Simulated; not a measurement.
## What DFT gives for LaNi

```
Ni La
1.0
     3.93422    0.00000    0.00000
     1.96711   -5.41395    0.00000
     0.00000    0.00000   -4.48707
Ni La
2 2
Direct
  0.07240 0.85520 0.25000
  0.92760 0.14480 0.75000
  0.36178 0.27644 0.25000
  0.63822 0.72356 0.75000
```

Single point with PBE, no spin polarisation. Cutoff 420 eV, PAW datasets, 9×9×8 Γ-centred k mesh, fermi-dirac filling (width 0.1 eV).

- Electronic structure: It is a metal, with about 3.9 states/eV a cell as the mean within 0.25 eV of the Fermi level, mostly La d (55 %) and Ni d (21 %).
- Forces: The largest is on La3 (and as large on other atoms): 0.28 eV/Å, components (0.00, 0.28, 0.00). It makes 41° with the line to a nearest neighbour, Ni1 at 3.01 Å, pointing towards it.
- Formation energy: -0.31 eV an atom against the elements' usual phases (free molecules for gases, crystals otherwise, with no correction for O₂ or N₂), so it is bound against them; other compounds may still compete. Relaxing would lower it.
- Stress: The pressure is -2.3 GPa (compression positive), so with the atoms held at these fractions the cell would first shrink.

Origin: a known structure type with other elements, at an estimated volume, so it need not be a known compound. Caveats: no spin polarisation, so a magnetic state may lie lower; f levels without a U or exact exchange are poorly placed.

Cost: the run behind this (4 atoms in its input) took 51 s of wall time on one thread (processor not recorded). The program was a development build.
